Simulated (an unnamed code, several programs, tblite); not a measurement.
Energy against volume for YLuN2 as one 4-atom ordering (P4/mmm) on the rocksalt lattice, at fixed shape and fractional coordinates, computed by several methods (PBE and r2SCAN, where shown, with plane waves in the unnamed code); the cell shown is that of r2SCAN. With free coordinates or axes held, a curve is too stiff, and on another method's shape its minimum isn't the method's own volume. It is tetragonal, P4/mmm (No. 123); conventional cell a = 3.409 Å, c = 4.819 Å, 14.00 Å³ an atom. Y is surrounded by 6 N at 2.41 Å; N is surrounded by 2 Y at 2.41 Å and 4 Lu at 2.41 Å; Lu is surrounded by 6 N at 2.41 Å; N is surrounded by 2 Lu at 2.41 Å and 4 Y at 2.41 Å. Spin-unpolarised throughout. Whether this structure exists isn't addressed. Energies count from each curve's lowest point; fits are third-order Birch-Murnaghan.

```cif
data_structure
_symmetry_space_group_name_H-M 'P4/mmm'
_symmetry_Int_Tables_number 123
_cell_length_a 3.4090
_cell_length_b 3.4090
_cell_length_c 4.8188
_cell_angle_alpha 90.000
_cell_angle_beta 90.000
_cell_angle_gamma 90.000
_cell_volume 56.00
loop_
_atom_site_label
_atom_site_type_symbol
_atom_site_symmetry_multiplicity
_atom_site_Wyckoff_symbol
_atom_site_fract_x
_atom_site_fract_y
_atom_site_fract_z
_atom_site_occupancy
Y1 Y 1 a 0.00000 0.00000 0.00000 1
N1 N 1 b 0.00000 0.00000 0.50000 1
Lu1 Lu 1 d 0.50000 0.50000 0.50000 1
N2 N 1 c 0.50000 0.50000 0.00000 1
```

PBE, on the shape of its own relaxed cell:
```
V (Å³/atom)  E (meV/atom)
     13.305         28.63
     13.730          6.84
     14.155          0.00
     14.579          6.20
     15.004         23.69
```
V₀ = 14.16 Å³ an atom and B₀ = 163 GPa.

Task: r2SCAN, on the shape of its own relaxed cell, gives
```csv
V (Å³/atom),E (meV/atom)
13.161,31.00
13.581,7.33
14.001,0.00
14.421,6.68
14.841,25.37
```
What equilibrium volume and bulk modulus follow?

Result: V₀ = 14.00 Å³ an atom and B₀ = 178 GPa.

GFN1-xTB (tblite), on the shape of the cell shown, as a cluster of 72 atoms at the zone centre:
```
V (Å³/atom)  E (meV/atom)
     12.321        112.01
     13.161         69.64
     14.001         33.32
     14.841         11.15
     15.681          0.00
```
The lowest point is an end point, so the minimum isn't bracketed.

light PBE (260 eV, its own mesh), on the shape of the cell shown:
```csv
V (Å³/atom),E (meV/atom)
12.881,83.39
13.441,32.28
14.001,22.96
14.561,0.00
15.121,18.56
15.681,40.72
```
The points scatter about a smooth fit, as a low cutoff and a light mesh can make them, so no fit is quoted.

Wall time of the runs, where recorded: PBE single point in the unnamed code (11 runs, 4 atoms), 0.63 to 2 s each on 2 threads; r2SCAN single point in the unnamed code (5 runs, 4 atoms), 4.6 to 5 s each on 2 threads. They ran on Arm Neoverse V1. The hosts were shared, so the times are rough. The unnamed code was a development build.
